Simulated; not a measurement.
# LaSb (zincblende): gap against strain (biaxial in x and y, z held)

LaSb (zincblende), relaxed with r2SCAN, then strained (biaxial in x and y, z held; changes of length per length, axes as in the cell below) with the atoms relaxed again within the symmetry that is left. The symmetry is F-43m (No. 216, cubic); conventional cell a = 7.274 Å, 48.11 Å³ an atom. La has 4 Sb at 3.15 Å; Sb has 4 La at 3.15 Å. No spin polarisation. The prototype was imposed, so other structures may be more stable.

```yaml
crystal:
  lattice:
    - [0.00000, 3.63697, 3.63697]
    - [3.63697, 0.00000, 3.63697]
    - [3.63697, 3.63697, 0.00000]
  atoms:
    - { symbol: La, position: [0.00000, 0.00000, 0.00000] }
    - { symbol: Sb, position: [0.25000, 0.25000, 0.25000] }
```

Gaps are the least over each mesh (HSE06 4×4×4 when unstrained) and the special points, which keep their unstrained names; stress is the change from the unstrained cell, compression positive.

```tsv
strain (%)	gap, HSE06 (eV)	edges, HSE06	in-plane stress, r2SCAN (GPa)	energy rise, r2SCAN (meV/atom)
-2.6	1.745	W	–	–
-2.15	–	–	+1.62	10.5
-1.18	1.797	W	–	–
0.0	1.837	W	0.00	0.0
+1.03	1.838	W	-0.70	2.0
```

Between zero and the nearest strains the slope of the HSE06 gap against strain is +0.034 eV per percent for negative and +0.001 for positive strain.

No spin-orbit coupling is included; it can move band edges with weight on the heavy atoms by tenths of an eV.

The meshes of the hybrids are coarse, so their gaps aren't converged to the digits shown.

Wall time of the runs with 2 atoms in the input: r2SCAN single point (3 runs), 4.4 to 7.9 s each; HSE06 single point (4 runs), 31 to 74 s each. They ran on 4 threads of AMD EPYC (Zen 3), where recorded. Launch command of the longest: `dft run input.yaml --threads 4 --pin off --max-ram 3686MiB --backend cpu --events-out ev --progress --plain --runs-dir out`. Each time covers all that its run computed. Some hosts were shared, and the program was a development build.
